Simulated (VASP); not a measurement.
# ZrO2 (Fm-3m) in VASP: notebook

The runs below take ZrO2 through band structure, with PBEsol.

Program: VASP 6.6.1. These are calculated values, not measurements. Logs are shortened: lines on timing, memory, paths and dates and some standing lists are left out, and cuts for length are marked.

## 1. The crystal as given

The structure is cubic, space group Fm-3m (No. 225). Conventional cell: a = 5.066 Å, b = 5.066 Å, c = 5.066 Å, α = 90.00°, β = 90.00°, γ = 90.00°. Zr (site symmetry m-3m) is surrounded by 8 O at 2.19 Å. Around O (site symmetry -43m) lie 4 Zr at 2.19 Å.

The cell was built by a generator and needn't be a form met in nature.

## 2. Band structure, PBEsol

The input, POSCAR:

```
ZrO2                                    
1.0
    0.0000000000      2.5328635718      2.5328635718
    2.5328635718     -0.0000000000      2.5328635718
    2.5328635718      2.5328635718     -0.0000000000
  Zr              O             
     1     2
Direct
     0.0000000000000000    0.0000000000000000    0.0000000000000000
     0.2500000000000000    0.2500000000000000    0.2500000000000000
     0.7500000000000000    0.7500000000000000    0.7500000000000000
```

The input, INCAR.step1:

```
PREC = Accurate ; ENCUT = 520
EDIFF = 1E-7 ; ISMEAR = 0
SIGMA = 0.02 ; LREAL = F
LASPH = T ; NELM = 60
ALGO = Normal ; ISIF = 2
LWAVE = F ; LCHARG = T
LMAXMIX = 4 ; GGA = PS
```

The input, KPOINTS.step1:

```
Automatic mesh
0
Gamma
  10 10 10
```

The input, INCAR.step2:

```
PREC = Accurate ; ENCUT = 520
EDIFF = 1E-7 ; ISMEAR = 0
SIGMA = 0.05 ; LREAL = F
LASPH = T ; NELM = 60
ALGO = Normal ; ISIF = 2
LWAVE = F ; LCHARG = F
LMAXMIX = 4 ; GGA = PS
ICHARG = 11
```

The input, KPOINTS.step2:

```
path GXWKGLUWLK,UX
20
line-mode
reciprocal
 0.0000000000  0.0000000000  0.0000000000  G
 0.5000000000  0.0000000000  0.5000000000  X

 0.5000000000  0.0000000000  0.5000000000  X
 0.5000000000  0.2500000000  0.7500000000  W

 0.5000000000  0.2500000000  0.7500000000  W
 0.3750000000  0.3750000000  0.7500000000  K

 0.3750000000  0.3750000000  0.7500000000  K
 0.0000000000  0.0000000000  0.0000000000  G

 0.0000000000  0.0000000000  0.0000000000  G
 0.5000000000  0.5000000000  0.5000000000  L

 0.5000000000  0.5000000000  0.5000000000  L
 0.6250000000  0.2500000000  0.6250000000  U

 0.6250000000  0.2500000000  0.6250000000  U
 0.5000000000  0.2500000000  0.7500000000  W

 0.5000000000  0.2500000000  0.7500000000  W
 0.5000000000  0.5000000000  0.5000000000  L

 0.5000000000  0.5000000000  0.5000000000  L
 0.3750000000  0.3750000000  0.7500000000  K

 0.6250000000  0.2500000000  0.6250000000  U
 0.5000000000  0.0000000000  0.5000000000  X
```

Potentials or basis: VASP PAW PBE potentials, release 64 (Zr_sv, O).

Started as:

```bash
$ cat potpaw_PBE.64/Zr_sv/POTCAR potpaw_PBE.64/O/POTCAR > POTCAR
$ cp INCAR.step1 INCAR
$ cp KPOINTS.step1 KPOINTS
$ mpirun -np 1 vasp_std > vasp.out
$ cp INCAR.step2 INCAR
$ cp KPOINTS.step2 KPOINTS
$ mpirun -np 1 vasp_std > vasp.out
```

OUTCAR:

```text
PREC = Accurate
   ENCUT = 520
   EDIFF = 1E-7
   ISMEAR = 0
   LREAL = F
   LASPH = T
   NELM = 60
   ISIF = 2
   GGA = PS
   ICHARG = 11

 ion  position               nearest neighbor table
   1  0.000  0.000  0.000-   3 2.19   3 2.19   3 2.19   2 2.19   3 2.19   2 2.19   2 2.19   2 2.19

   2  0.250  0.250  0.250-   1 2.19   1 2.19   1 2.19   1 2.19
   3  0.750  0.750  0.750-   1 2.19   1 2.19   1 2.19   1 2.19

  LATTYP: Found a face centered cubic cell.
 ALAT       =     5.0657271436

  Lattice vectors:

 A1 = (   0.0000000000,   2.5328635718,   2.5328635718)
 A2 = (   2.5328635718,   0.0000000000,   2.5328635718)
 A3 = (   2.5328635718,   2.5328635718,   0.0000000000)

Analysis of symmetry for initial positions (statically):
=====================================================================
 Subroutine PRICEL returns:
 Original cell was already a primitive cell.

 Routine SETGRP: Setting up the symmetry group for a
 face centered cubic supercell.

 Subroutine GETGRP returns: Found 48 space group operations
 (whereof 48 operations were pure point group operations)
 out of a pool of 48 trial point group operations.

The static configuration has the point symmetry O_h .

Analysis of symmetry for dynamics (positions and initial velocities):
=====================================================================
 Subroutine PRICEL returns:
 Original cell was already a primitive cell.

 Routine SETGRP: Setting up the symmetry group for a
 face centered cubic supercell.

 Subroutine GETGRP returns: Found 48 space group operations
 (whereof 48 operations were pure point group operations)
 out of a pool of 48 trial point group operations.

The dynamic configuration has the point symmetry O_h .

 Subroutine INISYM returns: Found 48 space group operations
 (whereof 48 operations are pure point group operations),
 and found     1 'primitive' translations

----------------------------------------------------------------------------------------

                                     Primitive cell

  volume of cell :      32.4987

  direct lattice vectors                    reciprocal lattice vectors
     0.000000000  2.532863572  2.532863572    -0.197405026  0.197405026  0.197405026
     2.532863572  0.000000000  2.532863572     0.197405026 -0.197405026  0.197405026
     2.532863572  2.532863572  0.000000000     0.197405026  0.197405026 -0.197405026

  length of vectors
[... 78 lines left out ...]
   EDIFF  = 0.1E-06   stopping-criterion for ELM
   LREAL  =      F    real-space projection
   EDIFFG = 0.1E-05   stopping-criterion for IOM
   NSW    =      0    number of steps for IOM
   IBRION =     -1    ionic relax: 0-MD 1-quasi-New 2-CG
   NFREE  =      0    steps in history (QN), initial steepest desc. (CG)
   ISIF   =      2    stress and relaxation
   ISYM   =      2    0-nonsym 1-usesym 2-fastsym
   POTIM  = 0.5000    time-step for ionic-motion
   TEBEG  =    0.0;   TEEND  =   0.0 temperature during run
   PSTRESS=    0.0 pullay stress
   NELECT =      24.0000    total number of electrons
   NUPDOWN=      -1.0000    fix difference up-down
   EMIN   =  10.00;   EMAX   =-10.00  energy-range for DOS
   EFERMI =   0.00;   METHOD = LEGACY
   ISMEAR =     0;   SIGMA  =   0.05  broadening in eV -4-tet -1-fermi 0-gaus
   EFERMI_NEDOS =   21; number of points for ismear=-14 and -15
   IALGO  =     38    algorithm
   IMIX   =      4    mixing-type and parameters
     AMIX     =   0.40;   BMIX     =  1.00
     AMIX_MAG =   1.60;   BMIX_MAG =  1.00
  volume/ion in A,a.u.               =      10.83        73.10
  Fermi-wavevector in a.u.,A,eV,Ry     =   1.479756  2.796333 29.792376  2.189678
  Thomas-Fermi vector in A             =   2.593874
   LORBIT       =      0    0 simple, 1 ext, 2 COOP (PROOUT), +10 PAW based schemes
   GGA     = PS    functional components
   LHFCALC =     F    Hartree Fock is set to
   AEXX    =    0.0000 exact exchange contribution
   IVDW    =     0    specifies the selected vdW correction
   LEPSILON=     F    determine dielectric tensor
   LRPA    =     F    only Hartree local field effects (RPA)
 non-spin polarized calculation
 Gauss-broadening in eV      SIGMA  =   0.05
  energy-cutoff  :      520.00
  volume of cell :       32.50
 maximum number of plane-waves:       899
 NGX is ok and might be reduce to    28

 number of electron      23.9999991 magnetization

 Free energy of the ion-electron system (eV)
  ---------------------------------------------------
  ext. energy  EPLUGINS =         0.00000000
  ---------------------------------------------------
  free energy    TOTEN  =       -29.32053022 eV

  energy without entropy =      -29.32053022  energy(sigma->0) =      -29.32053022

 E-fermi :   7.5341     XC(G=0): -12.1342

 val. band max:        7.2522009179   @ k =   0.5000   0.0000   0.5000
 cond. band min:      10.5709992929   @ k =   0.0000   0.0000   0.0000
 fundamental gap:      3.3187983751
 Fermi energy:         7.5340940229

 k-point     1 :       0.0000    0.0000    0.0000
  band No.  band energies     occupation
      1     -40.6318      2.00000
      2     -18.4952      2.00000
      3     -18.4952      2.00000
      4     -18.4952      2.00000
      5     -10.9572      2.00000
      6      -8.2914      2.00000
[... 433 lines left out ...]
      3     -18.6960      2.00000
      4     -18.6859      2.00000
      5      -9.5543      2.00000
      6      -8.7177      2.00000
[... 8 lines left out ...]
     15      13.2176      0.00000
     16      14.6177      0.00000

 [... further k-points ...]

------------------------ aborting loop because EDIFF is reached ----------------------------------------

  FORCE on cell =-STRESS in cart. coord.  units (eV):
  Direction    XX          YY          ZZ          XY          YZ          ZX
  --------------------------------------------------------------------------------------
  -------------------------------------------------------------------------------------
  Total        1.9005003      1.9005003      1.9005003     -0.0000000     -0.0000000     -0.0000000
  in kB       93.6942937     93.6942937     93.6942937     -0.0000000     -0.0000000     -0.0000000
  external PRESSURE =      93.6942937 kB  Pullay stress =       0.0000000 kB

 VOLUME and BASIS-vectors are now :
 -----------------------------------------------------------------------------
  energy-cutoff  :      520.00
  volume of cell :       32.50
      direct lattice vectors                 reciprocal lattice vectors
     0.000000000  2.532863572  2.532863572    -0.197405026  0.197405026  0.197405026
     2.532863572  0.000000000  2.532863572     0.197405026 -0.197405026  0.197405026
     2.532863572  2.532863572  0.000000000     0.197405026  0.197405026 -0.197405026

 POSITION                                       TOTAL-FORCE (eV/Angst)
 -----------------------------------------------------------------------------------
      0.00000      0.00000      0.00000         0.000000      0.000000     -0.000000
      1.26643      1.26643      1.26643        -0.000000     -0.000000     -0.000000
      3.79930      3.79930      3.79930         0.000000     -0.000000      0.000000
 -----------------------------------------------------------------------------------
    total drift:                                0.000000      0.000000      0.000000

  FREE ENERGIE OF THE ION-ELECTRON SYSTEM (eV)
  ---------------------------------------------------
  free  energy   TOTEN  =       -29.3205302172 eV

  energy  without entropy=      -29.3205302172  energy(sigma->0) =      -29.32053022
```

Run time: 2.5 min. Hardware: 1 thread of AMD EPYC 7R43 (Zen 3), shared host; peak memory 0.19 GiB.

Results:

```yaml
Band_gap_on_the_k_mesh: 3.32 eV, indirect (least direct gap 3.76 eV)
Band_gap_along_the_path: 3.32 eV, indirect (least direct gap 3.76 eV)
```

Levels at the corners of the path, in eV from the valence-band top:
| point | band 9 | band 10 | band 11 | band 12 | band 13 | band 14 | band 15 | band 16 |
| --- | --- | --- | --- | --- | --- | --- | --- | --- |
| Γ | -5.37 | -0.55 | -0.55 | -0.55 | 3.32 | 3.32 | 6.48 | 9.58 |
| X | -3.21 | -1.54 | -1.54 | 0.00 | 3.76 | 4.78 | 5.96 | 7.41 |
| X | -3.21 | -1.54 | -1.54 | 0.00 | 3.76 | 4.78 | 5.96 | 7.41 |
| W | -2.43 | -2.43 | -1.41 | -0.21 | 4.44 | 4.61 | 6.41 | 6.41 |
| W | -2.43 | -2.43 | -1.41 | -0.21 | 4.44 | 4.61 | 6.41 | 6.41 |
| K | -3.14 | -2.27 | -1.23 | -0.34 | 4.01 | 4.78 | 6.28 | 6.83 |
| K | -3.14 | -2.27 | -1.23 | -0.34 | 4.01 | 4.78 | 6.28 | 6.83 |
| Γ | -5.37 | -0.55 | -0.55 | -0.55 | 3.32 | 3.32 | 6.48 | 9.58 |
| Γ | -5.37 | -0.55 | -0.55 | -0.55 | 3.32 | 3.32 | 6.48 | 9.58 |
| L | -2.60 | -2.52 | -1.67 | -1.67 | 3.99 | 3.99 | 6.22 | 8.63 |
| L | -2.60 | -2.52 | -1.67 | -1.67 | 3.99 | 3.99 | 6.22 | 8.63 |
| U | -3.14 | -2.27 | -1.23 | -0.34 | 4.01 | 4.78 | 6.28 | 6.83 |
| U | -3.14 | -2.27 | -1.23 | -0.34 | 4.01 | 4.78 | 6.28 | 6.83 |
| W | -2.43 | -2.43 | -1.41 | -0.21 | 4.44 | 4.61 | 6.41 | 6.41 |
| W | -2.43 | -2.43 | -1.41 | -0.21 | 4.44 | 4.61 | 6.41 | 6.41 |
| L | -2.60 | -2.52 | -1.67 | -1.67 | 3.99 | 3.99 | 6.22 | 8.63 |
| L | -2.60 | -2.52 | -1.67 | -1.67 | 3.99 | 3.99 | 6.22 | 8.63 |
| K | -3.14 | -2.27 | -1.23 | -0.34 | 4.01 | 4.78 | 6.28 | 6.83 |
| U | -3.14 | -2.27 | -1.23 | -0.34 | 4.01 | 4.78 | 6.28 | 6.83 |
| X | -3.21 | -1.54 | -1.54 | 0.00 | 3.76 | 4.78 | 5.96 | 7.41 |

Caveat: the log is that of the step along the path at fixed density, whose energy, stress, charges and moments have no meaning; the PAW data sets were made with another functional, which shifts forces and pressure a little.

## 3. Band structure, PBEsol

The input, POSCAR:

```
ZrO2                                    
1.0
   -0.0000000000      2.5328756987      2.5328756987
    2.5328756987      0.0000000000      2.5328756987
    2.5328756987      2.5328756987      0.0000000000
  Zr              O             
     1     2
Direct
     0.0000000000000000    0.0000000000000000    0.0000000000000000
     0.2500000000000000    0.2500000000000000    0.2500000000000000
     0.7500000000000000    0.7500000000000000    0.7500000000000000
```

The input, INCAR.step1:

```
SYSTEM = ZrO2
PREC = Accurate ; ENCUT = 520
EDIFF = 1E-6 ; ISMEAR = 0
SIGMA = 0.02 ; LREAL = .FALSE.
LASPH = .TRUE. ; NELM = 60
ALGO = Fast ; ISIF = 2
LWAVE = .FALSE. ; LCHARG = .TRUE.
LMAXMIX = 4 ; GGA = PS
```

The input, KPOINTS.step1:

```
Automatic mesh
0
G
  10 10 10
  0 0 0
```

The input, INCAR.step2:

```
SYSTEM = ZrO2
PREC = Accurate ; ENCUT = 520
EDIFF = 1E-6 ; ISMEAR = 0
SIGMA = 0.05 ; LREAL = .FALSE.
LASPH = .TRUE. ; NELM = 60
ALGO = Fast ; ISIF = 2
LWAVE = .FALSE. ; LCHARG = .FALSE.
LMAXMIX = 4 ; GGA = PS
ICHARG = 11
```

KPOINTS.step2, as its differences from that of step 2:

```diff
@@ -1,3 +1,3 @@
 path GXWKGLUWLK,UX
-20
+10
 line-mode
```

Potentials or basis: VASP PAW PBE potentials, release 64 (Zr_sv, O).

Started as:

```bash
$ cat potpaw_PBE.64/Zr_sv/POTCAR potpaw_PBE.64/O/POTCAR > POTCAR
$ cp INCAR.step1 INCAR
$ cp KPOINTS.step1 KPOINTS
$ mpirun -np 1 vasp_std > vasp.out
$ cp INCAR.step2 INCAR
$ cp KPOINTS.step2 KPOINTS
$ mpirun -np 1 vasp_std > vasp.out
```

OUTCAR:

```text
SYSTEM = ZrO2
   PREC = Accurate
   ENCUT = 520
   EDIFF = 1E-6
   ISMEAR = 0
   LREAL = .FALSE.
   LASPH = .TRUE.
   NELM = 60
   ISIF = 2
   GGA = PS
   ICHARG = 11

 ion  position               nearest neighbor table
   1  0.000  0.000  0.000-   3 2.19   3 2.19   3 2.19   2 2.19   3 2.19   2 2.19   2 2.19   2 2.19

   2  0.250  0.250  0.250-   1 2.19   1 2.19   1 2.19   1 2.19
   3  0.750  0.750  0.750-   1 2.19   1 2.19   1 2.19   1 2.19

  LATTYP: Found a face centered cubic cell.
 ALAT       =     5.0657513974
[... 645 lines left out ...]

  FORCE on cell =-STRESS in cart. coord.  units (eV):
  Direction    XX          YY          ZZ          XY          YZ          ZX
  --------------------------------------------------------------------------------------
  -------------------------------------------------------------------------------------
  Total        1.9631388      1.9631388      1.9631388      0.0000000      0.0000000     -0.0000000
  in kB       96.7809698     96.7809698     96.7809698      0.0000000      0.0000000     -0.0000000
  external PRESSURE =      96.7809698 kB  Pullay stress =       0.0000000 kB

 VOLUME and BASIS-vectors are now :
 -----------------------------------------------------------------------------
  energy-cutoff  :      520.00
  volume of cell :       32.50
      direct lattice vectors                 reciprocal lattice vectors
     0.000000000  2.532875699  2.532875699    -0.197404081  0.197404081  0.197404081
     2.532875699  0.000000000  2.532875699     0.197404081 -0.197404081  0.197404081
     2.532875699  2.532875699  0.000000000     0.197404081  0.197404081 -0.197404081

 POSITION                                       TOTAL-FORCE (eV/Angst)
 -----------------------------------------------------------------------------------
      0.00000      0.00000      0.00000         0.000000     -0.000000     -0.000000
      1.26644      1.26644      1.26644        -0.000000     -0.000000     -0.000000
      3.79931      3.79931      3.79931         0.000000      0.000000      0.000000
 -----------------------------------------------------------------------------------
    total drift:                                0.000000      0.000000      0.000000

  FREE ENERGIE OF THE ION-ELECTRON SYSTEM (eV)
  ---------------------------------------------------
  free  energy   TOTEN  =       -29.3053375339 eV

  energy  without entropy=      -29.3053375339  energy(sigma->0) =      -29.30533753
```

OUTCAR.step1:

```text
SYSTEM = ZrO2
   PREC = Accurate
   ENCUT = 520
   EDIFF = 1E-6
   ISMEAR = 0
   LREAL = .FALSE.
   LASPH = .TRUE.
   NELM = 60
[... 682 lines left out ...]
      0.00000      0.00000      0.00000         0.000000     -0.000000     -0.000000
      1.26644      1.26644      1.26644        -0.000000     -0.000000     -0.000000
      3.79931      3.79931      3.79931         0.000000      0.000000      0.000000
 -----------------------------------------------------------------------------------
    total drift:                                0.000000      0.000000      0.000000

  FREE ENERGIE OF THE ION-ELECTRON SYSTEM (eV)
  ---------------------------------------------------
  free  energy   TOTEN  =       -29.9245111973 eV

  energy  without entropy=      -29.9245111973  energy(sigma->0) =      -29.92451120
```

OSZICAR.step1:

```text
N       E                     dE             d eps       ncg     rms          rms(c)
DAV:   1     0.189961402827E+03    0.18996E+03   -0.14701E+04  1504   0.155E+03
DAV:   2    -0.280878186689E+02   -0.21805E+03   -0.21443E+03  1928   0.390E+02
DAV:   3    -0.355483611366E+02   -0.74605E+01   -0.74546E+01  2216   0.733E+01
[... 11 lines left out ...]
RMM:  15    -0.299245276928E+02   -0.12606E-03   -0.10888E-03  2489   0.165E-01    0.160E-01
RMM:  16    -0.299245746221E+02   -0.46929E-04   -0.45676E-04  2393   0.104E-01    0.144E-01
RMM:  17    -0.299245067281E+02    0.67894E-04   -0.29643E-04  2333   0.156E-01    0.437E-02
RMM:  18    -0.299245098856E+02   -0.31575E-05   -0.76105E-05  2331   0.572E-02    0.239E-02
RMM:  19    -0.299245110627E+02   -0.11771E-05   -0.29538E-05  2234   0.429E-02    0.107E-02
RMM:  20    -0.299245111973E+02   -0.13461E-06   -0.99362E-06  1861   0.225E-02
   1 F= -.29924511E+02 E0= -.29924511E+02  d E =-.228196E-75
```

It took 50 s on 1 thread of Intel Xeon Platinum 8488C (Sapphire Rapids), shared host; peak memory 0.18 GiB.

What came out:

```yaml
Band_gap_on_the_k_mesh: 3.32 eV, indirect (least direct gap 3.76 eV)
Band_gap_along_the_path: 3.32 eV, indirect (least direct gap 3.76 eV)
```

Levels at the corners of the path, in eV from the valence-band top:
| point | band 10 | band 11 | band 12 | band 13 | band 14 | band 15 |
| --- | --- | --- | --- | --- | --- | --- |
| Γ | -0.55 | -0.55 | -0.55 | 3.32 | 3.32 | 6.48 |
| X | -1.54 | -1.54 | 0.00 | 3.76 | 4.78 | 5.96 |
| X | -1.54 | -1.54 | 0.00 | 3.76 | 4.78 | 5.96 |
| W | -2.43 | -1.41 | -0.21 | 4.44 | 4.61 | 6.41 |
| W | -2.43 | -1.41 | -0.21 | 4.44 | 4.61 | 6.41 |
| K | -2.27 | -1.23 | -0.34 | 4.01 | 4.78 | 6.28 |
| K | -2.27 | -1.23 | -0.34 | 4.01 | 4.78 | 6.28 |
| Γ | -0.55 | -0.55 | -0.55 | 3.32 | 3.32 | 6.48 |
| Γ | -0.55 | -0.55 | -0.55 | 3.32 | 3.32 | 6.48 |
| L | -2.52 | -1.67 | -1.67 | 3.99 | 3.99 | 6.22 |
| L | -2.52 | -1.67 | -1.67 | 3.99 | 3.99 | 6.22 |
| U | -2.27 | -1.23 | -0.34 | 4.01 | 4.78 | 6.28 |
| U | -2.27 | -1.23 | -0.34 | 4.01 | 4.78 | 6.28 |
| W | -2.43 | -1.41 | -0.21 | 4.44 | 4.61 | 6.41 |
| W | -2.43 | -1.41 | -0.21 | 4.44 | 4.61 | 6.41 |
| L | -2.52 | -1.67 | -1.67 | 3.99 | 3.99 | 6.22 |
| L | -2.52 | -1.67 | -1.67 | 3.99 | 3.99 | 6.22 |
| K | -2.27 | -1.23 | -0.34 | 4.01 | 4.78 | 6.28 |
| U | -2.27 | -1.23 | -0.34 | 4.01 | 4.78 | 6.28 |
| X | -1.54 | -1.54 | 0.00 | 3.76 | 4.78 | 5.96 |

Caveat: the log is that of the step along the path at fixed density, whose energy, stress, charges and moments have no meaning; the PAW data sets were made with another functional, which shifts forces and pressure a little.
